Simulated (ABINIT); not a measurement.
# AsO (Cmc2_1) in ABINIT: single point with LDA-Teter

Aim: the single point of AsO with LDA-Teter.

All numbers are computed with ABINIT 10.8.3 (patched build); they aren't measurements. Logs are shortened: lines on timing, memory, paths and dates and some standing lists are left out, and cuts for length are marked. The log counts tension as positive stress, the text compression.

### Step 1. The structure

Symmetry: Cmc2_1, No. 36, orthorhombic system. Conventional cell: a = 5.641 Å, b = 5.014 Å, c = 5.174 Å, α = 90.00°, β = 90.00°, γ = 90.00°. Around As (site symmetry m) lie 1 O at 1.28 Å. O (site symmetry m) has 1 As at 1.28 Å as nearest neighbours.

The cell was built by a generator and needn't be a form met in nature.

### Step 2. Single point, LDA-Teter, spin-orbit coupling, no magnetisation

The input, run.abi:

```
# Pseudopotentials
pp_dirpath "./"
pseudos "As.LDA_PW-JTH_sp.xml, O.LDA_PW-JTH.xml"

# Structure
acell 3*1.0
rprim
     5.3297928216    -4.7375937556     0.0000000000
     5.3297928216     4.7375937556     0.0000000000
     0.0000000000     0.0000000000     9.7782537936
ntypat 2
znucl 33 8
natom 4
typat 1 1 2 2
xred
     0.7500000000     0.2500000000     0.0000000000
     0.2500000000     0.7500000000     0.5000000000
     0.9250000000     0.0750000000     0.8209999800
     0.0750000000     0.9250000000     0.3209999800
chkprim 0
chksymtnons 0
tolsym 1.0e-6

# Plane-wave basis
ecut 517.016339 eV
pawecutdg 38.0
pawovlp -1

# k points
kptopt 4
ngkpt 5 5 4
nshiftk 1
shiftk 0.0 0.0 0.0

# Exchange and correlation
ixc 1

# Bands and occupations
nband 30
occopt 3
tsmear 0.00183747

# Spin
nspinor 2
nspden 1
pawspnorb 1

# SCF cycle
nstep 100
tolvrs 1.0e-9

# Output
iomode 3
prtwf 0
prtden 0
prteig 0
prtebands 0
prtvol 2
```

Potentials or basis: JTH PAW LDA v2.0 sp.

Launch:

```console
$ abinit run.abi > log 2>&1
```

run.abo:

```text
.Version 10.8.3 of ABINIT
 Symmetries : space group P2_1 (#  4); Bravais mP (primitive monocl.)
================================================================================
 Values of the parameters that define the memory need of the present run
     intxc =       0    ionmov =       0      iscf =      17    lmnmax =       8
     lnmax =       4     mgfft =      40  mpssoang =       2    mqgrid =    3001
     natom =       4  nloc_mem =       2    nspden =       1   nspinor =       2
    nsppol =       1      nsym =       2    n1xccc =       1    ntypat =       2
    occopt =       3   xclevel =       1
       mpw =        1978          nfft =       36000          nkpt =          52
 PAW method is used; the additional fine FFT grid is defined by:
   mgfftf=        60    nfftf =     96000
================================================================================
================================================================================

--------------------------------------------------------------------------------
------------- Echo of variables that govern the present computation ------------
--------------------------------------------------------------------------------
 -outvars: echo values of preprocessed input variables --------
            acell      1.0000000000E+00  1.0000000000E+00  1.0000000000E+00 Bohr
              amu      7.49215900E+01  1.59994000E+01
          chkprim           0
      chksymtnons           0
             ecut      1.90000000E+01 Hartree
           kptopt           4
         kptrlatt        5    0    0      0    5    0      0    0    4
          kptrlen      3.56551140E+01
            natom           4
            nband          30
            ngfft          30      30      40
          ngfftdg          40      40      60
             nkpt          52
          nspinor           2
            nstep         100
             nsym           2
           ntypat           2
           occopt           3
        pawcpxocc           2
        pawecutdg      3.80000000E+01 Hartree
          pawovlp     -1.0000000000E+00
        pawspnorb           1
           prtden           0
        prtebands           0
           prteig           0
           prtvol           2
            prtwf           0
            rprim      5.3297928216E+00 -4.7375937556E+00  0.0000000000E+00
                       5.3297928216E+00  4.7375937556E+00  0.0000000000E+00
                       0.0000000000E+00  0.0000000000E+00  9.7782537936E+00
          spgroup           4
           tolsym      1.00000000E-06
           tolvrs      1.00000000E-09
           tsmear      1.83747000E-03 Hartree
            typat      1  1  2  2
           useylm           1
           xangst      2.8204048981E+00 -1.2535133241E+00  0.0000000000E+00
                       2.8204048981E+00  1.2535133241E+00  2.5872145332E+00
                       2.8204048981E+00 -2.1309726510E+00  4.2482061601E+00
                       2.8204048981E+00  2.1309726510E+00  1.6609916269E+00
            xcart      5.3297928216E+00 -2.3687968778E+00  0.0000000000E+00
                       5.3297928216E+00  2.3687968778E+00  4.8891268968E+00
                       5.3297928216E+00 -4.0269546923E+00  8.0279461690E+00
                       5.3297928216E+00  4.0269546923E+00  3.1388192722E+00
             xred      7.5000000000E-01  2.5000000000E-01  0.0000000000E+00
                       2.5000000000E-01  7.5000000000E-01  5.0000000000E-01
                       9.2500000000E-01  7.5000000000E-02  8.2099998000E-01
                       7.5000000000E-02  9.2500000000E-01  3.2099998000E-01
            znucl       33.00000    8.00000

================================================================================

 chkinp: Checking input parameters for consistency.

================================================================================
== DATASET  1 ==================================================================

--- !DatasetInfo
iteration_state: {dtset: 1, }
dimensions: {natom: 4, nkpt: 52, mband: 30, nsppol: 1, nspinor: 2, nspden: 1, mpw: 1978, }
cutoff_energies: {ecut:  19.0, pawecutdg:  38.0, }
electrons: {nelect:   2.20000000E+01, charge:   0.00000000E+00, occopt:   3.00000000E+00, tsmear:   1.83747000E-03, }
[... 390 lines left out ...]

 cartesian coordinates (angstrom) at end:
    1      2.82040489811172    -1.25351332413954     0.00000000000000
    2      2.82040489811172     1.25351332413954     2.58721453324427
    3      2.82040489811172    -2.13097265103722     4.24820616009850
    4      2.82040489811172     2.13097265103722     1.66099162685424

 cartesian forces (hartree/bohr) at end:
    1      0.00000000514253     0.76561654475396     0.81720049348626
    2     -0.00000000514253    -0.76561654475396     0.81720049348626
    3     -0.00000002608687    -0.76711668062811    -0.81720049348626
    4      0.00000002608687     0.76711668062811    -0.81720049348626
 frms,max,avg= 6.4682172E-01 8.1720049E-01   0.000E+00  0.000E+00  2.630E-05 h/b

 cartesian forces (eV/Angstrom) at end:
    1      0.00000026443969    39.36958565202833    42.02213894623493
    2     -0.00000026443969   -39.36958565202833    42.02213894623493
    3     -0.00000134144068   -39.44672574022488   -42.02213894623493
    4      0.00000134144068    39.44672574022488   -42.02213894623493
 frms,max,avg= 3.3260910E+01 4.2022139E+01   0.000E+00  0.000E+00  1.352E-03 e/A
 length scales=  1.000000000000  1.000000000000  1.000000000000 bohr
              =  0.529177210544  0.529177210544  0.529177210544 angstroms
 Fermi (or HOMO) energy (hartree) =   0.05230   Average Vxc (hartree)=  -0.35251
 Eigenvalues (hartree) for nkpt=  52  k points:
 kpt#   1, nband= 30, wtk=  0.01000, kpt=  0.0000  0.0000  0.0000 (reduced coord)
  -0.87755   -0.87755   -0.85490   -0.85490   -0.39588   -0.39588   -0.30291   -0.30291
  -0.26117   -0.26117   -0.24937   -0.24937   -0.23840   -0.23840   -0.22730   -0.22730
  -0.20073   -0.20073   -0.11495   -0.11495    0.02081    0.02081    0.05987    0.05987
   0.10276    0.10276    0.12689    0.12689    0.25771    0.25771
      occupation numbers for kpt#   1
   1.00000    1.00000    1.00000    1.00000    1.00000    1.00000    1.00000    1.00000
   1.00000    1.00000    1.00000    1.00000    1.00000    1.00000    1.00000    1.00000
   1.00000    1.00000    1.00000    1.00000    1.00000    1.00000    0.01594    0.01594
   0.00000    0.00000    0.00000    0.00000    0.00000    0.00000
 kpt#   2, nband= 30, wtk=  0.02000, kpt=  0.2000  0.0000  0.0000 (reduced coord)
  -0.87651   -0.87648   -0.85472   -0.85472   -0.39587   -0.39578   -0.30539   -0.30516
  -0.28095   -0.27807   -0.24377   -0.24362   -0.23658   -0.23583   -0.22464   -0.22289
  -0.19756   -0.19689   -0.11987   -0.11963    0.03791    0.04000    0.04557    0.04661
   0.10037    0.10130    0.12187    0.12408    0.25240    0.25468
      occupation numbers for kpt#   2
   1.00000    1.00000    1.00000    1.00000    1.00000    1.00000    1.00000    1.00000
[... 488 lines left out ...]
      occupation numbers for kpt#  51
   1.00000    1.00000    1.00000    1.00000    1.00000    1.00000    1.00000    1.00000
   1.00000    1.00000    1.00000    1.00000    1.00000    1.00000    1.00000    1.00000
   1.00000    1.00000    1.00000    1.00000    0.99690    0.99685    0.00391    0.00324
   0.00040    0.00032    0.00000    0.00000    0.00000    0.00000
 kpt#  52, nband= 30, wtk=  0.02000, kpt= -0.2000  0.4000 -0.2500 (reduced coord)
  -0.87111   -0.87109   -0.85728   -0.85727   -0.38746   -0.38740   -0.33067   -0.33030
  -0.27909   -0.27886   -0.25844   -0.25760   -0.23909   -0.23875   -0.22298   -0.22246
  -0.17377   -0.17308   -0.13649   -0.13630    0.03308    0.03337    0.07238    0.07349
   0.08513    0.08642    0.09647    0.09900    0.22724    0.22856
      occupation numbers for kpt#  52
   1.00000    1.00000    1.00000    1.00000    1.00000    1.00000    1.00000    1.00000
   1.00000    1.00000    1.00000    1.00000    1.00000    1.00000    1.00000    1.00000
   1.00000    1.00000    1.00000    1.00000    0.99997    0.99997    0.00002    0.00001
   0.00000    0.00000    0.00000    0.00000    0.00000    0.00000
 Total charge density [el/Bohr^3]
)     Maximum=    1.1285E+00  at reduced coord.    0.9250    0.0750    0.8000
)Next maximum=    1.1285E+00  at reduced coord.    0.0750    0.9250    0.3000
)     Minimum=   -5.7148E-02  at reduced coord.    0.7500    0.2500    0.0000
)Next minimum=   -5.7148E-02  at reduced coord.    0.2500    0.7500    0.5000
   Integrated=    2.2000E+01

--- !EnergyTerms
iteration_state     : {dtset: 1, }
comment             : Components of total free energy in Hartree
kinetic             :  2.04861251049000E+01
hartree             :  1.65970175082468E+01
xc                  : -1.86756418156745E+01
Ewald energy        : -2.67818425907909E+01
psp_core            :  3.62509650656157E+00
local_psp           : -4.95776665478389E+01
PAW spherical_terms :  9.75696041719828E+00
internal            : -4.45699514173976E+01
'-kT*entropy'       : -7.68314980458154E-04
total_energy        : -4.45707197323780E+01
total_energy_eV     : -1.21283106989911E+03
...

--- !EnergyTermsDC
iteration_state     : {dtset: 1, }
comment             : '"Double-counting" decomposition of free energy'
band_energy         : -7.42403324636306E+00
Ewald energy        : -2.67818425907909E+01
psp_core            :  3.62509650656157E+00
xc_dc               : -2.20424133596601E+01
PAW spherical_terms :  8.05323802418527E+00
internal            : -4.45699546660672E+01
'-kT*entropy'       : -7.68314980458154E-04
total_energy_dc     : -4.45707229810477E+01
total_energy_dc_eV  : -1.21283115829991E+03
...

--- !EnergyTermsWithPAWCore
iteration_state     : {dtset: 1, }
comment             : 'Components of total free energy, including PAW core contributions'
Total energy        : -4.66479556522966E+03
Total energy DC     : -4.66479556847833E+03
Total energy (eV)   : -1.26935553884004E+05
Total energy DC (eV): -1.26935553972404E+05
...

 Cartesian components of stress tensor (hartree/bohr^3)
  sigma(1 1)= -7.12409186E-05  sigma(3 2)=  0.00000000E+00
  sigma(2 2)= -5.03312806E-03  sigma(3 1)=  0.00000000E+00
  sigma(3 3)= -5.74086924E-03  sigma(2 1)=  7.65113457E-12

-Cartesian components of stress tensor (GPa)         [Pressure=  1.0636E+02 GPa]
- sigma(1 1)= -2.09598019E+00  sigma(3 2)=  0.00000000E+00
- sigma(2 2)= -1.48079740E+02  sigma(3 1)=  0.00000000E+00
- sigma(3 3)= -1.68902204E+02  sigma(2 1)=  2.25104151E-07

== END DATASET(S) ==============================================================
================================================================================

 -outvars: echo values of variables after computation  --------
            acell      1.0000000000E+00  1.0000000000E+00  1.0000000000E+00 Bohr
           etotal     -4.4570722981E+01
            fcart      5.1425332969E-09  7.6561654475E-01  8.1720049349E-01
                      -5.1425332969E-09 -7.6561654475E-01  8.1720049349E-01
                      -2.6086867820E-08 -7.6711668063E-01 -8.1720049349E-01
                       2.6086867820E-08  7.6711668063E-01 -8.1720049349E-01
            rprim      5.3297928216E+00 -4.7375937556E+00  0.0000000000E+00
                       5.3297928216E+00  4.7375937556E+00  0.0000000000E+00
                       0.0000000000E+00  0.0000000000E+00  9.7782537936E+00
           strten     -7.1240918636E-05 -5.0331280628E-03 -5.7408692441E-03
                       0.0000000000E+00  0.0000000000E+00  7.6511345657E-12
           xangst      2.8204048981E+00 -1.2535133241E+00  0.0000000000E+00
                       2.8204048981E+00  1.2535133241E+00  2.5872145332E+00
                       2.8204048981E+00 -2.1309726510E+00  4.2482061601E+00
                       2.8204048981E+00  2.1309726510E+00  1.6609916269E+00
             xred      7.5000000000E-01  2.5000000000E-01  0.0000000000E+00
                       2.5000000000E-01  7.5000000000E-01  5.0000000000E-01
                       9.2500000000E-01  7.5000000000E-02  8.2099998000E-01
                       7.5000000000E-02  9.2500000000E-01  3.2099998000E-01
 Calculation completed.
```

Wall time 3.5 min (1 thread of Arm Neoverse V2, shared host); peak memory 0.18 GiB.

What came out:

```yaml
Free_energy: -1212.8312 eV
Pressure: 106.4 GPa
Largest_force: 57.636 eV/Å
Band_gap_on_the_k_mesh: none (metal or under the smearing width)
```

Forces on the atoms (eV/Å):
```
As    0.000  39.370  42.022
As    0.000 -39.370  42.022
O     0.000 -39.447 -42.022
O     0.000  39.447 -42.022
```

Stress tensor (GPa, compression positive):
```
  2.10   0.00   0.00
  0.00 148.08   0.00
  0.00   0.00 168.90
```

Levels at points of the mesh, in eV from the Fermi level:
```
           k point  band 18  band 19  band 20  band 21  band 22  band 23  band 24  band 25  band 26  band 27
(0.00, 0.00, 0.00)    -6.89    -4.55    -4.55    -0.86    -0.86     0.21     0.21     1.37     1.37     2.03
(0.00, 0.00, 0.50)    -5.95    -5.95    -5.95     0.64     0.64     0.64     0.64     1.36     1.36     1.36
```

Caveat: the atomic spheres overlap; the pressure on the cell as given is tens of GPa; this set keeps more shells in the core, which shifts pressures and gaps; forces of over 1 eV/Å show positions far from the minimum, so gaps and moduli don't describe the material at rest.
